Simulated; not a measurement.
An input (plane waves, PAW) for LuH2 (fluorite structure) that has something wrong with it:

```yaml
crystal:
  lattice:
    - [0.0, 1.74738156, 1.74738156]
    - [1.74738156, 0.0, 1.74738156]
    - [1.74738156, 1.74738156, 0.0]
  atoms:
    - { symbol: Lu, position: [0.0, 0.0, 0.0] }
    - { symbol: H, position: [0.25, 0.25, 0.25] }
    - { symbol: H, position: [0.75, 0.75, 0.75] }
basis:
  ecutwfc: 500
  ecutrho_ratio: 4
kpoints:
  mp_grid: { grid: [12, 12, 12] }
hamiltonian:
  xc: r2scan
scf:
  occupations: { method: gaussian, width: 0.05 }
  max_iter: 60
output:
  forces: true
  stress: true
```

Launched as:
```sh
dft run input.yaml --threads 4 --pin off --max-ram 7168MiB --backend cpu --events-out ev --progress --plain --runs-dir out
```

What the program printed:

```
SCF iter   1: F=—  HF=-14762.065903 eV  |F-HF|=—  |Δ(HF+E_count)|=         —  Δρ=3.60e-1  dr2=1.00e1  dr2_τ=1.22e0  ethr=1.77e-3  ⟨swp⟩=7.9  Hψ=9738  notcnv=0
SCF iter   2: F=—  HF=-14760.195942 eV  |F-HF|=—  |Δ(HF+E_count)|=    1.87e0  Δρ=2.17e-1  dr2=3.51e0  dr2_τ=1.61e-1  ethr=1.77e-3  ⟨swp⟩=5.5  Hψ=5111  notcnv=0  defer=35
SCF iter   3: F=—  HF=-14758.799887 eV  |F-HF|=—  |Δ(HF+E_count)|=    1.40e0  Δρ=1.22e-1  dr2=1.20e0  dr2_τ=2.94e-2  ethr=1.77e-3  ⟨swp⟩=4.6  Hψ=4918  notcnv=0  defer=32
SCF iter   4: F=—  HF=-14758.177543 eV  |F-HF|=—  |Δ(HF+E_count)|=   6.22e-1  Δρ=1.57e-2  dr2=6.46e-3  dr2_τ=2.04e-3  ethr=1.77e-3  ⟨swp⟩=5.1  Hψ=4452  notcnv=0  defer=38
SCF iter   5: F=—  HF=-14758.196912 eV  |F-HF|=—  |Δ(HF+E_count)|=   1.94e-2  Δρ=6.06e-3  dr2=1.47e-3  dr2_τ=2.30e-4  ethr=2.39e-5  ⟨swp⟩=3.1  Hψ=4367  notcnv=0  defer=39
SCF iter   6: F=—  HF=-14758.200123 eV  |F-HF|=—  |Δ(HF+E_count)|=   3.21e-3  Δρ=2.56e-3  dr2=2.73e-4  dr2_τ=6.42e-5  ethr=5.44e-6  ⟨swp⟩=2.7  Hψ=2752  notcnv=0  defer=39
SCF iter   7: F=—  HF=-14758.200129 eV  |F-HF|=—  |Δ(HF+E_count)|=   5.53e-6  Δρ=6.16e-4  dr2=1.42e-5  dr2_τ=1.75e-6  ethr=1.01e-6  ⟨swp⟩=3.3  Hψ=3248  notcnv=0  defer=39
SCF iter   8: F=—  HF=-14758.200137 eV  |F-HF|=—  |Δ(HF+E_count)|=   7.87e-6  Δρ=9.83e-5  dr2=6.00e-7  dr2_τ=3.32e-8  ethr=5.26e-8  ⟨swp⟩=2.2  Hψ=2258  notcnv=0  defer=39
SCF iter   9: F=-14758.200136 eV  HF=-14758.200136 eV  |F-HF|=6.38e-9  |Δ(HF+E_count)|=   2.37e-7  Δρ=5.40e-6  dr2=1.47e-9  dr2_τ=4.19e-10  ethr=3.70e-10  ⟨swp⟩=13.6  Hψ=10614  notcnv=0
```

```
SCF 1 converged in 9 iterations: F = -14758.200136 eV  dr2 = 1.47e-9
SCF converged after 9 iterations
Free energy (F): -14758.200136 eV
E sigma→0 (E₀):  -14758.199208 eV
Entropy (-TS):   -0.001857 eV (-0.619 meV/atom)
Fermi energy:    41.402040 eV
--- Forces (eV/Å), atoms counted from 1 ---
  atom   1  Lu     0.00000000     0.00000000     0.00000000
  atom   2  H      0.00000000     0.00000000     0.00000000
  atom   3  H      0.00000000     0.00000000     0.00000000
--- Stress (GPa, compression-positive) ---
      679.982221       0.000000       0.000000
        0.000000     679.982221       0.000000
        0.000000       0.000000     679.982221
  P = ⅓ Tr σ = 679.9822 GPa (6799.822 kbar)
```

Q: What is wrong with it?

A: A lattice far too small. Against the sound input: crystal.lattice: changed (the cap on iterations is only a precaution).

The run converged all the same; its pressure of 680 GPa shows the fault against the sound run's. Its energy lies 6565 meV/atom from the sound one. Run time: 1 s on 4 threads of Arm Neoverse V2, on a shared host, peak memory 0.31 GiB. The run before the change (r²SCAN, 500 eV, 12×12×12 mesh) gave:

| run | P (GPa) | gap on the mesh (eV) | cell moment (μB) | largest force component (eV/Å) |
| --- | --- | --- | --- | --- |
| sound | 0.0 | metal | – | 0.000 |
| spoiled | 680.0 | metal | – | 0.000 |

The start was a prototype's sites filled with these elements; the Crystallography Open Database holds the compound in this structure.

Of that run: The cell is a metal with an odd number of electrons, and spin polarisation wasn't tried.
